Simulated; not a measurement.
# Ba started on an F site and F started on a Ba site in perovskite LiBaF3, 40 atoms, charge 0

Wanted: geometry and frontier levels of the defect cell, compared across PBEsol, HSE06 and r²SCAN.

Method: density functional theory, PAW datasets, plane waves.

## (1) Starting point

40 atoms (8 Ba, 24 F, 8 Li); a = 7.917 Å, b = 7.917 Å, c = 7.917 Å, α = 90.00°, β = 90.00°, γ = 90.00°. All atoms were shaken off their sites by about 0.02 Å along each axis. Defect site 1: (0.250, 0.250, 0.500). Defect site 2: (0.000, 0.000, 0.500).

Steps to follow: (2) PBEsol relaxation at the single k point (¼, ¼, ¼), on 8 threads of Intel Xeon Platinum 8259CL at 2.50GHz; (3) HSE06 single point at the single k point (¼, ¼, ¼), on 8 threads of Intel Xeon Platinum 8259CL at 2.50GHz; (4) r²SCAN single point at the single k point (¼, ¼, ¼), on 8 threads of Intel Xeon Platinum 8259CL at 2.50GHz.

## (2) PBEsol relaxation in the fixed cell

Input file in.yaml:

```yaml
crystal:
  lattice:
    - [7.917162, 0.000000, 0.000000]
    - [0.000000, 7.917162, 0.000000]
    - [0.000000, 0.000000, 7.917162]
  atoms:
    - { symbol: Ba, position: [0.998022, 0.006292, 0.001677] }
    - { symbol: Ba, position: [0.999889, 0.501602, 0.000000] }
    - { symbol: Ba, position: [0.000071, 0.506844, 0.496758] }
    - { symbol: Ba, position: [0.504122, 0.997771, 0.003560] }
    - { symbol: Ba, position: [0.503288, 0.996621, 0.499167] }
    - { symbol: Ba, position: [0.500462, 0.501173, 0.000036] }
    - { symbol: Ba, position: [0.499908, 0.497167, 0.498179] }
    - { symbol: Ba, position: [0.252058, 0.250549, 0.500758] }
    - { symbol: F, position: [0.003813, 0.001822, 0.503464] }
    - { symbol: F, position: [0.250228, 0.249623, 0.997751] }
    - { symbol: F, position: [0.247421, 0.748872, 0.000403] }
    - { symbol: F, position: [0.248155, 0.750620, 0.498131] }
    - { symbol: F, position: [0.746337, 0.246023, 0.003752] }
    - { symbol: F, position: [0.751528, 0.252728, 0.500595] }
    - { symbol: F, position: [0.752515, 0.748675, 0.000548] }
    - { symbol: F, position: [0.747834, 0.749405, 0.496986] }
    - { symbol: F, position: [0.002726, 0.249161, 0.251897] }
    - { symbol: F, position: [0.999142, 0.247154, 0.751725] }
    - { symbol: F, position: [0.003688, 0.753262, 0.246596] }
    - { symbol: F, position: [0.002219, 0.748813, 0.751469] }
    - { symbol: F, position: [0.497932, 0.253557, 0.246964] }
    - { symbol: F, position: [0.494794, 0.252215, 0.747905] }
    - { symbol: F, position: [0.500014, 0.748867, 0.252325] }
    - { symbol: F, position: [0.498888, 0.749099, 0.748473] }
    - { symbol: F, position: [0.248319, 0.002488, 0.251264] }
    - { symbol: F, position: [0.244246, 0.000114, 0.744314] }
    - { symbol: F, position: [0.252771, 0.498908, 0.251569] }
    - { symbol: F, position: [0.247346, 0.498679, 0.753517] }
    - { symbol: F, position: [0.749275, 0.000700, 0.254072] }
    - { symbol: F, position: [0.745548, 0.003529, 0.750248] }
    - { symbol: F, position: [0.749696, 0.499759, 0.246300] }
    - { symbol: F, position: [0.747627, 0.501374, 0.749072] }
    - { symbol: Li, position: [0.251117, 0.251414, 0.248119] }
    - { symbol: Li, position: [0.251933, 0.248169, 0.749911] }
    - { symbol: Li, position: [0.251296, 0.746102, 0.249984] }
    - { symbol: Li, position: [0.253580, 0.750135, 0.747282] }
    - { symbol: Li, position: [0.748836, 0.247000, 0.254205] }
    - { symbol: Li, position: [0.746469, 0.251694, 0.749691] }
    - { symbol: Li, position: [0.750586, 0.745920, 0.245454] }
    - { symbol: Li, position: [0.749914, 0.756943, 0.749657] }
  symmetry: { detect: false }
kpoints:
  mp_grid: { grid: [1, 1, 1], shift: [0.25, 0.25, 0.25] }
hamiltonian:
  xc: pbesol
scf:
  occupations: { method: fermi_dirac, width: 0.01 }
relax:
  f_tol: 0.03
  max_steps: 80
  escape_saddle: false
  adjacent_minimum: "off"
output:
  forces: true
  eigenvalues: true
  populations: true
  write_density: true
  write_potential: true
  elf: true
  volumetric_format: npy
```

Run with:

```console
> dft run in.yaml --threads 8 --pin off --max-ram 13300MiB --runs-dir r --events-out ev --progress --plain
```

The log of the run:

```text
Pseudopotentials: kind: paw
Functional definition: PBEsol
  exchange = pbesol_x
  correlation = pbesol_c
Crystal: 40 atoms, lattice volume = 496.259 Å³
Basis set: ecut = 420 eV, 9771 PW (Γ), exchange–correlation on 108×108×108 points (8 copies of the dense FFT grid, shifted against one another)
Bands: 176, of which v1, the nominal top of the filled ones, is band 136 counted from 1 (135 counted from 0)
Symmetry: 1 space group operations
k-points: 1
Non-local potential: Ba, projectors of the file, l = 0: 3, l = 1: 2, l = 2: 2, l = 3: 2
Non-local potential: F, projectors of the file, l = 0: 2, l = 1: 2, l = 2: 1
Non-local potential: Li, projectors of the file, l = 0: 3, l = 1: 2, l = 2: 1
PAW form: soft (Blöchl's): semilocal exchange-correlation on the pseudo side does not see the compensation charge
PAW frozen core: Ba, regenerated for the run's functional, and the local potential with it (the file was generated under x = pbe(κ = 0.804, μ = 0.2195149727645171), c = pbe(β = 0.06672455060314922))
PAW frozen core: F, regenerated for the run's functional, and the local potential with it (the file was generated under x = pbe(κ = 0.804, μ = 0.2195149727645171), c = pbe(β = 0.06672455060314922))
PAW one-centre angular grid: Ba, 194 points (default); XC on 64 Gauss nodes
PAW one-centre angular grid: F, 110 points (default); XC on 64 Gauss nodes
PAW one-centre angular grid: Li, 110 points (default); XC on 64 Gauss nodes
Initial density: superposition of atomic densities (neutral atoms: chi_scale 0, normalization atom), corrected by the library's trained network
Initial wavefunctions: pseudopotential atomic-orbital guess
Functional: x = pbesol(κ = 0.804, μ = 0.12345679012345678), c = pbesol(β = 0.046)
SCF iter   1: F=—  HF=-67792.400105 eV  |F-HF|=—  |Δ(HF+E_count)|=         —  Δρ=1.64e-2  dr2=9.40e-1  ethr=1.77e-3  ⟨swp⟩=9.0  Hψ=865  notcnv=0  defer=26
preconditioner: auto → Resta (q_TF=auto, 2.468 Å⁻¹)  ε∞=4.0  [insulator: Δε(μ)=0.986 eV  Ē_g=14.908 eV  σ=0.010 eV  W_gap=1.00  n_scr=122 (ndim 8)  ℏωp=25.9 eV  f_vac=0.004  D(μ)=0.00/eV (n_scr^D=0)  ε∞_Penn≈4.0]
SCF iter   2: F=—  HF=-67792.162188 eV  |F-HF|=—  |Δ(HF+E_count)|=   2.38e-1  Δρ=4.86e-3  dr2=9.84e-2  ethr=3.46e-4  ⟨swp⟩=3.0  Hψ=281  notcnv=0  defer=35
SCF iter   3: F=—  HF=-67792.141926 eV  |F-HF|=—  |Δ(HF+E_count)|=   2.03e-2  Δρ=1.63e-3  dr2=1.10e-2  ethr=3.62e-5  ⟨swp⟩=3.0  Hψ=283  notcnv=0  defer=35
SCF iter   4: F=—  HF=-67792.144538 eV  |F-HF|=—  |Δ(HF+E_count)|=   2.61e-3  Δρ=5.87e-4  dr2=2.16e-3  ethr=4.04e-6  ⟨swp⟩=3.0  Hψ=246  notcnv=0  defer=35
SCF iter   5: F=—  HF=-67792.144395 eV  |F-HF|=—  |Δ(HF+E_count)|=   1.42e-4  Δρ=1.34e-4  dr2=1.03e-4  ethr=7.96e-7  ⟨swp⟩=2.0  Hψ=243  notcnv=0  defer=35
SCF iter   6: F=-67792.144406 eV  HF=-67792.144415 eV  |F-HF|=8.55e-6  |Δ(HF+E_count)|=   1.96e-5  Δρ=6.06e-5  dr2=1.34e-5  ethr=8.27e-9  ⟨swp⟩=20.0  Hψ=2113  notcnv=0
SCF 1 converged in 6 iterations: F = -67792.144406 eV  dr2 = 1.34e-5
relax step   1: F+E_penalty+E_count = -67792.14440649 eV  Δ(F+E_penalty+E_count) = +0.000e0 eV  max|allowed force component| = 7.470e0 eV/Å  Δτ_max = 0.0000 Å  (6 SCF iters, dr2 threshold 2.25e-5 eV, accepted)
[... from here on, the SCF cycles and remarks between the steps are left out ...]
relax step   2: F+E_penalty+E_count = -67797.82536116 eV  Δ(F+E_penalty+E_count) = -5.681e0 eV  max|allowed force component| = 5.110e0 eV/Å  Δτ_max = 0.1950 Å  (6 SCF iters, dr2 threshold 1.00e-4 eV, accepted)
relax step   3: F+E_penalty+E_count = -67800.96219153 eV  Δ(F+E_penalty+E_count) = -3.137e0 eV  max|allowed force component| = 3.382e0 eV/Å  Δτ_max = 0.1950 Å  (7 SCF iters, dr2 threshold 1.00e-4 eV, accepted)
relax step   4: F+E_penalty+E_count = -67802.52420153 eV  Δ(F+E_penalty+E_count) = -1.562e0 eV  max|allowed force component| = 1.341e0 eV/Å  Δτ_max = 0.1947 Å  (6 SCF iters, dr2 threshold 1.00e-4 eV, accepted)
relax step   5: F+E_penalty+E_count = -67803.36248253 eV  Δ(F+E_penalty+E_count) = -8.383e-1 eV  max|allowed force component| = 1.245e0 eV/Å  Δτ_max = 0.1949 Å  (6 SCF iters, dr2 threshold 1.00e-4 eV, accepted)
relax step   6: F+E_penalty+E_count = -67803.95472229 eV  Δ(F+E_penalty+E_count) = -5.922e-1 eV  max|allowed force component| = 1.090e0 eV/Å  Δτ_max = 0.1949 Å  (6 SCF iters, dr2 threshold 1.00e-4 eV, accepted)
relax step   7: F+E_penalty+E_count = -67804.50304559 eV  Δ(F+E_penalty+E_count) = -5.483e-1 eV  max|allowed force component| = 1.003e0 eV/Å  Δτ_max = 0.2000 Å  (6 SCF iters, dr2 threshold 1.00e-4 eV, accepted)
relax step   8: F+E_penalty+E_count = -67804.96184855 eV  Δ(F+E_penalty+E_count) = -4.588e-1 eV  max|allowed force component| = 8.632e-1 eV/Å  Δτ_max = 0.2000 Å  (6 SCF iters, dr2 threshold 1.00e-4 eV, accepted)
relax step   9: F+E_penalty+E_count = -67805.32002100 eV  Δ(F+E_penalty+E_count) = -3.582e-1 eV  max|allowed force component| = 4.525e-1 eV/Å  Δτ_max = 0.1947 Å  (6 SCF iters, dr2 threshold 1.00e-4 eV, accepted)
relax step  10: F+E_penalty+E_count = -67805.55967435 eV  Δ(F+E_penalty+E_count) = -2.397e-1 eV  max|allowed force component| = 2.912e-1 eV/Å  Δτ_max = 0.2000 Å  (6 SCF iters, dr2 threshold 5.63e-5 eV, accepted)
relax step  11: F+E_penalty+E_count = -67805.67219562 eV  Δ(F+E_penalty+E_count) = -1.125e-1 eV  max|allowed force component| = 1.440e-1 eV/Å  Δτ_max = 0.2000 Å  (6 SCF iters, dr2 threshold 2.33e-5 eV, accepted)
relax step  12: F+E_penalty+E_count = -67805.70593158 eV  Δ(F+E_penalty+E_count) = -3.374e-2 eV  max|allowed force component| = 7.288e-2 eV/Å  Δτ_max = 0.2000 Å  (7 SCF iters, dr2 threshold 5.07e-6 eV, accepted)
relax step  13: F+E_penalty+E_count = -67805.72090949 eV  Δ(F+E_penalty+E_count) = -1.498e-2 eV  max|allowed force component| = 7.470e-2 eV/Å  Δτ_max = 0.2000 Å  (8 SCF iters, dr2 threshold 1.30e-6 eV, accepted)
relax step  14: F+E_penalty+E_count = -67805.71575342 eV  Δ(F+E_penalty+E_count) = +5.156e-3 eV  max|allowed force component| = 1.360e-1 eV/Å  Δτ_max = 0.1164 Å  (7 SCF iters, dr2 threshold 1.43e-6 eV, rejected (line search))
relax step  15: F+E_penalty+E_count = -67805.72764798 eV  Δ(F+E_penalty+E_count) = -6.738e-3 eV  max|allowed force component| = 2.751e-2 eV/Å  Δτ_max = 0.0582 Å  (8 SCF iters, accepted)
SCF converged after 8 iterations
Free energy (F): -67805.727648 eV
Harris-Foulkes:  -67805.727648 eV  (|F-HF|=8.25e-9)
Internal energy: -67805.727648 eV  (E = F + TS)
E sigma→0 (E₀):  -67805.727648 eV
Fermi energy:    8.682417 eV
--- Per-component energies (eV) ---
  E_band       = -1130.989089
  E_kinetic    = 6525.461067
  E_local      = -15561.793099  (includes V_loc(G=0)·N_el)
  E_nonlocal   = 1975.455121
  E_hartree    = 5786.729072
  E_xc         = -3339.682182
  E_vxc        = -3672.278523  (∫ρ·V_xc dr)
  E_paw        = -45930.410501  (= ΣΔE_a)
  E_vpaw       = -1971.333011  (= ΣTr[D̂ρ^β])
  E_aug_tail   = 0.049234  (compensation charges beyond the density's cutoff)
  E_ewald      = -17263.766448
  E_core_change = 2.230088  (= ΣΔE_core)
  E_smearing   = -0.000000  (= −TS)
  E_closure    = -0.000000  (closes the sum)
  Σ components = -67805.727648   (vs F -67805.727648, Δ=0.00e0)
--- Forces (eV/Å), atoms counted from 1 ---
  atom   1  Ba    -0.00323499    -0.00393281     0.00678618
  atom   2  Ba    -0.00086937     0.00412762    -0.00074228
  atom   3  Ba     0.00088059    -0.00042103     0.00108649
  atom   4  Ba     0.00292551    -0.00004850    -0.00277258
  atom   5  Ba    -0.00068364    -0.00023531     0.00271100
  atom   6  Ba     0.00182937    -0.00005393     0.00108341
  atom   7  Ba     0.01017985     0.00993872     0.00577219
  atom   8  Ba     0.00172344    -0.00169986    -0.00951585
  atom   9  F      0.00894036     0.01032213     0.00659056
  atom  10  F      0.00091183     0.00086471     0.00024941
  atom  11  F      0.00268008     0.00095411     0.00011754
  atom  12  F     -0.00089106    -0.00070428    -0.00083546
  atom  13  F      0.00080931     0.00180806    -0.00001248
  atom  14  F      0.00025126    -0.00089195    -0.00097703
  atom  15  F      0.00184614     0.00286837    -0.00092244
  atom  16  F     -0.01439605    -0.01265342    -0.00845029
  atom  17  F      0.00200970    -0.00226923     0.00197871
  atom  18  F     -0.00126180    -0.00373373    -0.00251227
  atom  19  F      0.00188309     0.00231383     0.00396086
  atom  20  F     -0.00101806     0.00325164    -0.00167088
  atom  21  F     -0.00053150    -0.00004571    -0.00168456
  atom  22  F     -0.00549822     0.00195655    -0.00031549
  atom  23  F     -0.00417826     0.00010897    -0.00132738
  atom  24  F      0.00165901    -0.00320199    -0.00240456
  atom  25  F     -0.00174314     0.00259683     0.00145132
  atom  26  F     -0.00358034    -0.00040303    -0.00220781
  atom  27  F      0.00104583    -0.00071234    -0.00171078
  atom  28  F      0.00240708    -0.00543774    -0.00002219
  atom  29  F      0.00166291     0.00195686     0.00383149
  atom  30  F      0.00359816    -0.00056705    -0.00136149
  atom  31  F     -0.00063859    -0.00401863    -0.00072127
  atom  32  F     -0.00248352     0.00203233    -0.00296953
  atom  33  Li     0.00021690    -0.00008918    -0.00714963
  atom  34  Li     0.00301672     0.00203093     0.00841764
  atom  35  Li    -0.00321952    -0.00122895    -0.00089711
  atom  36  Li    -0.00061311    -0.00228032     0.00071974
  atom  37  Li    -0.00126450    -0.00146978    -0.00130560
  atom  38  Li    -0.00444960     0.00008188     0.00082223
  atom  39  Li     0.00105857    -0.00067338    -0.02058836
  atom  40  Li    -0.00090361    -0.00037049     0.02750695
  max |Σ_I F_I| component: 7.68e-5 eV/Å
--- Band table (eV) ---
  k-point 0: bands = [... 124 lower levels ..., "4.6864", "4.7588", "4.7756", "4.7932", "4.8946", "4.9255", "4.9550", "5.0440", "5.0502", "5.2835", "5.4091", "5.7850", "11.5798", "12.5999", "12.7032", "13.1210", "13.3794", "13.5390", "13.6110", "13.7513", "13.8170", "13.9285", "14.0368", "14.0831", ... 28 higher levels ...]
--- Relaxed structure (15 steps of the walk, 14 accepted, 0 SCFs on fresh bases) ---
  F+E_penalty+E_count = -67805.72764798 eV   max|allowed force component| = 2.751e-2 eV/Å
  atoms:
    - { symbol: Ba, position: [1.0016771807040188, 0.002086267176854451, -0.0007013044975375763] }
    - { symbol: Ba, position: [1.0095205136673502, 0.5082681336921115, 0.002222642725369063] }
[... 5 atoms left out ...]
    - { symbol: Ba, position: [0.06609144313606541, 0.06666450734128364, 0.49345602289575474] }
    - { symbol: F, position: [-0.1287129784344271, -0.12841456072130425, 0.5450640504374439] }
[... 2 atoms left out ...]
    - { symbol: F, position: [0.26127526927438044, 0.7767938575743184, 0.4993269063330919] }
[... 4 atoms left out ...]
    - { symbol: F, position: [0.01849907869700401, 0.26025774877207075, 0.23757297083311266] }
    - { symbol: F, position: [1.0195271018712375, 0.2624817061150504, 0.7555843398390927] }
[... 6 atoms left out ...]
    - { symbol: F, position: [0.25984103116196683, 0.018948058317755166, 0.23766001317747112] }
    - { symbol: F, position: [0.26200762013007356, 0.019963254599077444, 0.7555566609191442] }
[... 6 atoms left out ...]
    - { symbol: Li, position: [0.2636729818541969, 0.2641110180381845, 0.21991625663542486] }
    - { symbol: Li, position: [0.2632409296074923, 0.26368581278676145, 0.7778400434337462] }
[... 6 atoms left out; the next input holds them all, rounded ...]
--- Löwdin populations: 40 sites ---
  site symbol       q [e]
     0     Ba      8.1488
     1     Ba      8.1513
     2     Ba      8.1535
     3     Ba      8.1513
     4     Ba      8.1535
     5     Ba      8.1465
     6     Ba      8.1361
     7     Ba      8.1188
     8      F      7.7291
     9      F      7.7577
    10      F      7.7477
    11      F      7.7452
    12      F      7.7477
    13      F      7.7452
    14      F      7.7475
    15      F      7.7371
    16      F      7.7473
    17      F      7.7459
    18      F      7.7441
    19      F      7.7462
    20      F      7.7450
    21      F      7.7452
    22      F      7.7467
    23      F      7.7441
    24      F      7.7473
    25      F      7.7459
    26      F      7.7450
    27      F      7.7452
    28      F      7.7441
    29      F      7.7462
    30      F      7.7467
    31      F      7.7441
    32     Li      2.3007
    33     Li      2.2995
    34     Li      2.3037
    35     Li      2.3039
    36     Li      2.3037
    37     Li      2.3039
    38     Li      2.3073
    39     Li      2.3083
  spilling = 0.009275 (of n_electrons = 272.000000)
```

It took 49 s on 8 threads of Intel Xeon Platinum 8259CL at 2.50GHz, shared host; peak memory 0.95 GiB.

Step by step:

```
accepted step  energy change (eV)  largest force component (eV/Å)  SCF cycles
            1               0.000                           7.470           6
            2              -5.681                           5.110           6
            3              -8.818                           3.382           7
            4             -10.380                           1.341           6
            5             -11.218                           1.245           6
            6             -11.810                           1.090           6
            7             -12.359                           1.003           6
            8             -12.817                           0.863           6
            9             -13.176                           0.453           6
           10             -13.415                           0.291           6
           11             -13.528                           0.144           6
           12             -13.562                           0.073           7
           13             -13.577                           0.075           8
           14             -13.583                           0.028           8
```

Largest shifts, less the median shift:

```
atom  shift (Å)      dx      dy      dz
 Ba8      2.181  -1.546  -1.538  -0.051
  F9      1.616  -1.123  -1.113   0.336
 F16      0.840  -0.562  -0.579  -0.234
 Ba5      0.400   0.354  -0.184   0.030
 Ba3      0.385  -0.206   0.322   0.050
 F20      0.284   0.064  -0.107   0.256
 F30      0.280  -0.076   0.049   0.265
 Ba7      0.271  -0.200  -0.182   0.021
```

The shell about the placed atom Ba8 (Å):

```
atom  before (Å)  after (Å)  own shift (Å)
  F9       2.782      2.221          1.507
 F17       2.789      2.568          0.190
 F25       2.786      2.568          0.192
 F18       2.821      2.617          0.204
 F26       2.766      2.617          0.229
 F14       3.954      2.766          0.209
 F12       3.958      2.767          0.232
Li33       2.000      3.095          0.264
```

Top filled level 5.785 eV, lowest empty level 11.580 eV: 5.79 eV apart at the single k point (¼, ¼, ¼).

Density in a lattice plane of the grid's cell (edges 7.92 and 7.92 Å, at 0.493 of the third edge), which holds Ba and F.

Ten even steps from ' ' (0.01 e/Å³) to '@' (11.35 e/Å³):
```
                      ....    ..                
                        ......          ::--::  
            ....                        ::==::  
          --@@##..                        ..    
          --%%**..              ::::            
            ....              ::####::          
..                            ..++==..        ..
  ..                                        ..  
    ..              ........                ..  
....                ..      ..              ....
                    ..    ....                  
                    ........                    
                                                
                                  ..++**::      
                                  ::%%@@--      
                                    ::::..      
........                                        
..    ....                                      
..    ....              ........                
........              ....    ..                
```
Columns run along the first of these edges and rows up along the second, over one cell in 24 and 20 even steps from the bottom left corner. Atoms in the plane (fractional): Ba at (0.98, 0.56), Ba at (0.56, 0.98), Ba at (0.48, 0.48), Ba at (0.07, 0.07), F at (0.26, 0.78), F at (0.78, 0.26).

ELF in the same plane.

Ten even steps from ' ' (0.00) to '@' (0.90):
```
++%%@@@@++..      ..%%@@**  ..%%@@==  ==##%%++::
..::--..  ::++++::  ==@@@@@@@@@@##....##%%%%%%++
::      ++%%@@%%##::  ==%%%%##==..  ..##%%%%%%##
..    --%%%%**##%%**..    ..  ..==--  ::##%%%%++
      ::##%%**##%%**..    ..==%%@@%%##..  ::..  
%%**::  ==%%%%%%##::      ..**@@####@@++    --**
@@@@%%::  ::++==..  ::==--..==%%%%%%%%==..**@@@@
..##@@##..      ..++@@@@@@**::==##%%**..--@@%%::
  ==@@%%::      ==@@@@##**%%##::..::..  **@@**  
==%%@@%%..    ..##@@**    ==@@##..      ++@@@@++
@@@@%%++      ..##@@##..  **@@%%::      ..**@@@@
####==..      ..**@@@@@@@@@@@@==  ..----..  --**
                --##%%@@@@##==  ::**%%%%##--    
                  ..::::::      **%%%%%%%%##::  
..--====--..                  ..##%%****%%%%::  
##@@@@@@%%++..                  ==%%@@%%%%++..::
@@@@@@@@@@%%--        ::==++==..  --**##==..::%%
%%..  **@@@@==      ++%%@@@@@@@@==          **@@
**    ==@@%%--    ::%%@@@@**##@@@@==        ++@@
%%####@@@@**..    --@@@@==    ##@@**  ..::....**
```
Columns run along the first of these edges and rows up along the second, over one cell in 24 and 20 even steps from the bottom left corner. Atoms in the plane (fractional): Ba at (0.98, 0.56), Ba at (0.56, 0.98), Ba at (0.48, 0.48), Ba at (0.07, 0.07), F at (0.26, 0.78), F at (0.78, 0.26).

Both are smooth fields of the valence electrons: close to the nuclei they are not physical.

Maxima of ELF outside the ion cores: 0.83 in the shell around F, 0.6 Å from F.

(Part 1 of 3 ends here.)
